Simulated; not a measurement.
**Structure optimisation: gallium, dhcp**

All numbers below come from an electronic-structure code, DFT, LDA (PW92), plane waves (420 eV) with PAW, scalar-relativistic. The PAW files were generated under PBE, with cores re-solved for the functional.

k-point mesh 12×12×4, Fermi-Dirac smearing 0.1 eV, no spin polarisation. Cell and atoms relax.

Starting structure:

```
CELL_PARAMETERS angstrom
3.02612 0.00000 0.00000
-1.51306 2.62070 0.00000
0.00000 0.00000 9.88330
ATOMIC_POSITIONS crystal
Ga 0.00000 0.00000 0.00000
Ga 0.00000 0.00000 0.50000
Ga 0.33333 0.66667 0.25000
Ga 0.66667 0.33333 0.75000
```

**Question.** What cell does the relaxation end in?

**Answer.** P6_3/mmc with a = 2.939 Å, c = 9.180 Å (c/a = 3.123); 17.17 Å³ per atom against 19.59 at the start (-12.4 %).

**Question.** How much energy does the relaxation gain?

**Answer.** 54.5 meV per atom.

Path of the relaxation (the plane waves are chosen anew near the end, which can shift the energy a little):

| step | E − E(final) (meV/atom) | V (Å³/atom) | P (GPa) | max force (eV/Å) |
| --- | --- | --- | --- | --- |
| 0 | 54.52 | 19.595 | -6.25 | 0.000 |
| 1 | 0.94 | 16.907 | 1.00 | 0.000 |
| 2 | 0.26 | 17.231 | -0.26 | 0.000 |
| 3 | 0.18 | 17.163 | -0.01 | 0.000 |
| 4 | 0.18 | 17.157 | 0.01 | 0.000 |
| 5 | 0.17 | 17.152 | 0.02 | 0.000 |
| 6 | 0.15 | 17.153 | 0.01 | 0.000 |
| 7 | 0.02 | 17.156 | -0.01 | 0.000 |
| 8 | -0.36 | 17.117 | 0.22 | 0.000 |
| 9 | -0.42 | 17.166 | 0.00 | 0.000 |
| 10 | 0.00 | 17.166 | 0.00 | 0.000 |

Run time: the run behind this (4 atoms in its input) needed 40 s of wall time on 2 threads of Arm Neoverse V2. The host was shared, so the time is rough. The program was a development build.
